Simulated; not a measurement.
**Structures of Ta3I: which is lowest?**

Plane-wave DFT with scalar-relativistic PAW potentials, cutoff 420 eV, Γ-centred meshes chosen by cell and gap, Gaussian smearing with energies taken to zero width. Every cell was relaxed (cell and atoms) in a run of its own, within the symmetry of its start. Functional: PBE.

Relaxed structures (starts from databases or built by putting these elements on another compound's sites):
A. Pm-3m, 4 atoms in the computed cell, a = 4.280 Å; sites (symmetry × multiplicity) Ta 4/mm.m × 3, I m-3m × 1; start: built
B. Fm-3m, 4 atoms in the computed cell, a = 6.792 Å; sites (symmetry × multiplicity) Ta -43m × 8 + m-3m × 4, I m-3m × 4; start: built

Q: Rank them by energy. Could pressure change the order?

A:
```csv
structure,group,E − E(lowest) (meV/atom),V (Å³/atom),gap on mesh (eV)
B,Fm-3m,0.0,19.58,0.00
A,Pm-3m,29.0,19.60,0.00
```

B is lowest, 29 meV/atom under A. The two lowest differ in volume by under 3 %, too little for a first-order estimate of what pressure does to that pair (other pairs aren't weighed here); with rigid cells even 3 % in favour of the higher one would need about 8 GPa. Other structures may lie lower than all of these, and vibrations aren't counted.

Spin-orbit coupling is left out, which matters for the bands of heavy elements.

Timing: of two timed runs behind this (PBE cell relaxation; inputs of 4 atoms), the shorter took 44 s of wall time and the longer 49 s, on one thread of Arm Neoverse V2. Launch command: `dft run input.yaml --threads 1 --pin off --max-ram 2560MiB --backend cpu --events-out ev --progress --plain --runs-dir out`. The hosts were shared, and the program was a development build.
